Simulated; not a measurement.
A 6-atom cell of SiO2 built on tetragonal HfO2 (relaxed group P4_2/nmc) (no longer in that coordination) at its r2SCAN geometry, run in a plane-wave code at 3 levels of theory. No spin polarisation and no zero-point or thermal motion; the cell was built from a prototype and may be hypothetical.

The r2SCAN input:
```yaml
crystal:
  lattice:
    - [2.8254041668, 0.0, 0.0]
    - [0.0, 2.8254041668, 0.0]
    - [0.0, 0.0, 8.1886518438]
  atoms:
    - { symbol: Si, position: [0.0, 0.0, 0.0] }
    - { symbol: Si, position: [0.5, 0.5, 0.5] }
    - { symbol: O, position: [0.0, 0.5, 0.3979541675] }
    - { symbol: O, position: [0.0, 0.5, 0.8979541675] }
    - { symbol: O, position: [0.5, 0.0, 0.6020458325] }
    - { symbol: O, position: [0.5, 0.0, 0.1020458325] }
kpoints:
  mp_grid: { grid: [10, 10, 4] }
  band_path:
    path:
      - [0.0, 0.0, 0.0]
      - [0.0, 0.5, 0.0]
      - [0.5, 0.5, 0.0]
      - [0.0, 0.0, 0.5]
      - [0.0, 0.5, 0.5]
      - [0.5, 0.5, 0.5]
      - [0.265625, 0.265625, 0.0]
    npoints: 1
hamiltonian:
  xc: r2scan
scf:
  occupations: { method: fixed }
  n_extra_bands: 5
output:
  forces: true
  stress: true
  eigenvalues: true
```

Main results, then, where recorded, the levels near the gap in eV from the Fermi energy (columns number the bands from 0), one row a point of the path (Γ, X, M, Z, R, A, M–Γ (0.47)):
```
Crystal: 6 atoms, lattice volume = 65.369 Å³
Symmetry: 16 space group operations
Space group: P42/nmc (ITA 137)
```
```
Basis set: ecut = 500 eV, 1661 PW (Γ)
Bands: 21, of which v1, the nominal top of the filled ones, is band 16 counted from 1 (15 counted from 0)
k-points: 63 of 400
Free energy (F): -3558.709201 eV
Fermi energy:    3.859996 eV
--- Forces (eV/Å), atoms counted from 1 ---
  atom   1  Si      0.00000      0.00000      0.00000
  atom   2  Si      0.00000      0.00000      0.00000
  atom   3  O       0.00000      0.00000    -0.00012
  atom   4  O       0.00000      0.00000    -0.00012
  atom   5  O       0.00000      0.00000      0.00012
  atom   6  O       0.00000      0.00000      0.00012
--- Stress (GPa, compression-positive) ---
        0.002415       0.000000       0.000000
        0.000000       0.002415       0.000000
        0.000000       0.000000      -0.001228
  P = ⅓ Tr σ = 0.0012 GPa (0.012 kbar)
```
```tsv
band_13	band_14	band_15	band_16	band_17	band_18
-0.548	-0.342	-0.342	5.959	7.483	7.535
-0.640	-0.321	-0.321	9.194	9.194	11.329
-2.150	-0.680	-0.680	8.136	8.136	9.561
-0.529	-0.359	-0.359	6.692	6.692	7.890
-0.724	-0.321	-0.321	9.230	9.230	11.541
-2.324	-0.691	-0.691	8.808	8.808	8.808
-1.333	-0.280	0.026	8.949	9.849	10.572
```

The r2SCAN gap is indirect, 5.93 eV (M–Γ (0.47 of the way from M) to Γ), below the direct gap of 6.30 eV at Γ.

Question: In the first input these blocks are replaced (the band path and keys that only write files left aside):
```yaml
kpoints:
  mp_grid: { grid: [6, 6, 2] }
hamiltonian:
  xc: hse06
```
What comes out?

Answer:
```
Basis set: ecut = 420 eV, 1303 PW (Γ)
Bands: 21, of which v1, the nominal top of the filled ones, is band 16 counted from 1 (15 counted from 0)
k-points: 20 of 72
Exchange kernel: α = 0.2500, screened, ω = 0.2079 Å⁻¹, Wigner–Seitz truncation, v(0) = 1038.4271 eV·Å³, q-mesh 6×6×2
hybrid outer 1: dexx = +1.201e-2 eV, tail = 1.98e-5 eV
hybrid outer 2: dexx = +2.390e-7 eV, tail = 5.71e-9 eV, Δε = 9.57e-4 eV, ΔF = 5.05e-3 eV/Å
Free energy (F): -3547.258344 eV
Fermi energy:    2.922467 eV
--- Forces (eV/Å), atoms counted from 1 ---
  atom   1  Si      0.00000      0.00000      0.00000
  atom   2  Si      0.00000      0.00000      0.00000
  atom   3  O       0.00000      0.00000      0.12938
  atom   4  O       0.00000      0.00000      0.12938
  atom   5  O       0.00000      0.00000    -0.12938
  atom   6  O       0.00000      0.00000    -0.12938
--- Stress (GPa, compression-positive) ---
       -0.296441       0.000000       0.000000
        0.000000      -0.296441       0.000000
        0.000000       0.000000       0.653992
  P = ⅓ Tr σ = 0.0204 GPa (0.204 kbar)
```
```tsv
band_13	band_14	band_15	band_16	band_17	band_18
-0.535	-0.319	-0.319	7.157	8.644	8.777
-0.601	-0.319	-0.319	10.355	10.355	12.618
-2.178	-0.691	-0.691	9.306	9.306	10.777
-0.514	-0.339	-0.339	7.906	7.906	9.068
-0.691	-0.319	-0.319	10.394	10.394	12.830
-2.355	-0.703	-0.703	9.998	9.998	9.998
-1.335	-0.244	0.066	10.173	11.079	11.871
```
The HSE06 gap is indirect, 7.09 eV (M–Γ (0.47 of the way from M) to Γ), below the direct gap of 7.48 eV at Γ. The mean stress is close to zero (0.0 GPa). The stress of a hybrid is loosely converged here.

Question: In the first input these blocks are replaced (the band path and keys that only write files left aside):
```yaml
kpoints:
  mp_grid: { grid: [6, 6, 2] }
hamiltonian:
  xc: pbe0
```
What comes out?

Answer:
```
Basis set: ecut = 420 eV, 1303 PW (Γ)
Bands: 21, of which v1, the nominal top of the filled ones, is band 16 counted from 1 (15 counted from 0)
k-points: 20 of 72
Exchange kernel: α = 0.2500, full range, Wigner–Seitz truncation, v(0) = 9624.0383 eV·Å³, q-mesh 6×6×2
hybrid outer 1: dexx = +1.538e-2 eV, tail = 2.64e-5 eV
hybrid outer 2: dexx = +4.839e-7 eV, tail = 2.03e-8 eV, Δε = 1.33e-3 eV, ΔF = 5.10e-3 eV/Å
Free energy (F): -3547.961536 eV
Fermi energy:    2.514793 eV
--- Forces (eV/Å), atoms counted from 1 ---
  atom   1  Si      0.00000      0.00000      0.00000
  atom   2  Si      0.00000      0.00000      0.00000
  atom   3  O       0.00000      0.00000      0.13887
  atom   4  O       0.00000      0.00000      0.13887
  atom   5  O       0.00000      0.00000    -0.13887
  atom   6  O       0.00000      0.00000    -0.13887
--- Stress (GPa, compression-positive) ---
       -0.425141       0.000000       0.000000
        0.000000      -0.425141       0.000000
        0.000000       0.000000       0.499738
  P = ⅓ Tr σ = -0.1168 GPa (-1.168 kbar)
```
```tsv
band_13	band_14	band_15	band_16	band_17	band_18
-0.535	-0.317	-0.317	7.921	9.427	9.557
-0.603	-0.319	-0.319	11.141	11.141	13.404
-2.181	-0.695	-0.695	10.080	10.080	11.563
-0.513	-0.338	-0.338	8.677	8.677	9.855
-0.696	-0.320	-0.320	11.182	11.182	13.615
-2.361	-0.708	-0.708	10.777	10.777	10.777
-1.338	-0.246	0.066	10.951	11.865	12.662
```
With PBE0 the valence top lies at M–Γ (0.47 of the way from M) and the conduction bottom at Γ, 7.86 eV higher; the smallest vertical gap, at Γ, is 8.24 eV. The mean stress, -0.1 GPa, is small, and the program warns that its thresholds are loose for a hybrid's stress.

Small level splittings and stresses of the hybrids carry the error of their coarser meshes.

Totals of different functionals can't be compared.

The meshes of the hybrids are coarse, so their gaps aren't converged to the digits shown.

Wall times with 6 atoms in the input: PBE band structure, 2.7 s on 2 threads; r2SCAN single point, 4.8 s on 2 threads; PBE0 single point, 10 s on one NVIDIA H100 GPU, with 2 threads; HSE06 single point, 11 s on one NVIDIA H100 GPU, with 2 threads; r2SCAN relaxation, 25 s on 2 threads; PBE relaxation, 71 s on 2 threads. They ran on 2 threads of AMD EPYC 7R13 (Zen 3), plus one NVIDIA H100 GPU for 2 of the runs. Launch command of the longest: `dft run input.yaml --threads 2 --pin off --max-ram 20275MiB --backend cpu --events-out ev --progress --plain --runs-dir out`. The times give a sense of scale, and aren't a controlled comparison. The hosts were shared, and the program was a development build.
